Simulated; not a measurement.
# Ni, bcc: geometry optimisation

Level of theory: DFT, PBEsol, plane waves (420 eV) with PAW, scalar-relativistic. The PAW files were generated under PBE, with cores re-solved for the functional.

k-point mesh 11×11×11, Fermi-Dirac smearing 0.05 eV, starting moments 0.80, -0.80 μB. Cell and atoms relax.

Starting structure:

```
Ni
1.0
     2.79691    0.00000    0.00000
     0.00000    2.79691    0.00000
     0.00000    0.00000    2.79691
Ni
2
Cartesian
  0.0000 0.0000 0.0000
  1.3985 1.3985 1.3985
```

Task: What cell does the relaxation end in?

Result: Im-3m with a = 2.749 Å; 10.38 Å³ per atom against 10.94 at the start (-5.1 %).

Task: How much energy does the relaxation gain?

Result: 19.4 meV per atom.

Task: Which magnetic state does it end in?

Result: non-magnetic.

Timing: the PBEsol relaxation behind this (2 atoms in its input) took 7.5 s on 2 threads of Arm Neoverse V1. The host was shared, and the program was a development build.
